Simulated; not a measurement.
# EuAs: equation of state

One table from this session's results is given with a row withheld; the runs are named, their logs left out.

Method: DFT PBE, scalar-relativistic.

1 further run of the same task is left out (set aside as unsound or not needed).

**The starting structure**

Symmetry: F-43m, No. 216, cubic system. The conventional cell has a = 6.718 Å, b = 6.718 Å, c = 6.718 Å, α = 90.00°, β = 90.00°, γ = 90.00°. Around Eu (site symmetry -43m) lie 4 As at 2.91 Å. As (site symmetry -43m) has 4 Eu at 2.91 Å as nearest neighbours.

Structure file:

```cif
data_structure
_symmetry_space_group_name_H-M 'P 1'
_symmetry_Int_Tables_number 1
_cell_length_a 4.7504
_cell_length_b 4.7504
_cell_length_c 4.7504
_cell_angle_alpha 60.000
_cell_angle_beta 60.000
_cell_angle_gamma 60.000
_cell_volume 75.80
loop_
_atom_site_label
_atom_site_type_symbol
_atom_site_fract_x
_atom_site_fract_y
_atom_site_fract_z
_atom_site_occupancy
Eu1 Eu 0.00000 0.00000 0.00000 1
As1 As 0.25000 0.25000 0.25000 1
```

The cell was relaxed by PAW from a hypothetical start (zincblende type); it needn't be the stable phase of this composition.

Atoms are numbered in the order of the input: Eu1, As2.

Set-up of the first run:

input.yaml

```yaml
crystal:
  lattice:
    - [0.0, 3.2910672314, 3.2910672314]
    - [3.2910672314, 0.0, 3.2910672314]
    - [3.2910672314, 3.2910672314, 0.0]
  atoms:
    - { symbol: Eu, position: [0.0, 0.0, 0.0], spin: 7.0 }
    - { symbol: As, position: [0.25, 0.25, 0.25] }
magnetization:
  spin_polarized: true
kpoints:
  mp_grid: { grid: [9, 9, 9] }
scf:
  occupations: { method: fermi_dirac, width: 0.05 }
hamiltonian:
  xc: pbe
  pseudopotentials: { kind: all_electron, lapw: { basis_error: 0.001 } }
output:
  forces: true
  stress: true
  eigenvalues: true
```

Steps of the session up to this table: Volume × 0.9405, LAPW; Volume × 0.9405, PAW; Volume × 0.9405, crystal datasets; Volume × 0.98, LAPW; Volume × 0.98, PAW; Volume × 1.02, LAPW; Volume × 1.02, PAW; Volume × 1.06, LAPW; Volume × 1.06, PAW; Volume × 1.06, crystal datasets.

One table of the session follows, with a row left open; its other results are not shown here.

It belongs to the step «The equation of state». 

```
          method  volume (Å³/atom)  moment Eu1 (μB)  moment As2 (μB)
            LAPW            35.646                ?                ?
            LAPW            37.143             6.49            -0.35
            LAPW            37.901             6.50            -0.36
            LAPW            38.659             6.51            -0.37
            LAPW            40.175             6.53            -0.39
             PAW            35.646             6.42            -0.32
             PAW            37.143             6.45            -0.34
             PAW            37.901             6.46            -0.35
             PAW            38.659             6.47            -0.36
             PAW            40.175             6.50            -0.38
crystal datasets            35.646             6.42            -0.33
crystal datasets            37.901             6.46            -0.36
crystal datasets            40.175             6.50            -0.38
```

**Question.** Estimate the row for LAPW, 35.646.

The run gave: moment Eu1 (μB): 6.47; moment As2 (μB): -0.33.

Caveats from the session: Warnings in the runs' records: gradients without spin orbit, crystal datasets made.

Cost: 13 timed runs behind this (inputs of 2 atoms) took 22 s to 1.7 min of wall time each (median 62 s), on one thread (processor not recorded). The program was a development build.
